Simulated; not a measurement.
Below is a relaxed structure of NaCa4Lu3. The cell was found from a structure generator's guess, not taken from experiment.

Theory: DFT PBE, scalar-relativistic, plane waves, PAW. Cutoff 420 eV, Γ-centred mesh, Gaussian smearing, no spin polarisation.

```
Na Ca Lu
1.0
    -4.11910    4.11910    4.11910
     4.11910   -4.11910    4.11910
     4.11910    4.11910   -4.11910
Na Ca Lu
1 4 3
Direct
  0.00000 0.00000 0.00000
  0.50000 0.50000 0.50000
  0.00000 0.00000 0.50000
  0.00000 0.50000 0.00000
  0.50000 0.00000 0.00000
  0.00000 0.50000 0.50000
  0.50000 0.00000 0.50000
  0.50000 0.50000 0.00000
```

Energies over the elements count from the elements' standard structures at the same level, with no fitted energy shifts.

Question: What space group does it have?

Answer: Im-3m (No. 229). Conventional cell: a = 8.238 Å. Around Na lie 8 Ca at 3.57 Å and 6 Lu at 4.12 Å; around Ca lie 2 Na at 3.57 Å, 6 Lu at 3.57 Å and 6 Ca at 4.12 Å; Lu is surrounded by 8 Ca at 3.57 Å, 2 Na at 4.12 Å and 4 Lu at 4.12 Å.

Question: What is its formation energy per atom?

Answer: +0.25 eV/atom. A positive value: parting into the elements would lower its energy.

Question: Is it a metal?

Answer: Yes, bands cross the Fermi level on the 6×6×6 mesh.

The last run used a 6×6×6 mesh for its 8-atom cell and Gaussian smearing of 0.10 eV. The cell is a metal run without spin; a magnetic state may lie lower. Symmetry constrained the relaxation, so the result can be a saddle point. Another cell of the same search, in P4/mmm, lies 72 meV/atom lower, so this cell isn't the stable form at this level.

Timing: 3 of the runs behind this (PBE cell relaxation; inputs of 8 atoms) took 26 s to 18 min of wall time each, on one thread of Arm Neoverse V2. Launch command: `dft run input.yaml --threads 1 --pin off --max-ram 2560MiB --backend cpu --events-out ev --progress --plain --runs-dir out`. The hosts were shared with other jobs. The program was a development build.
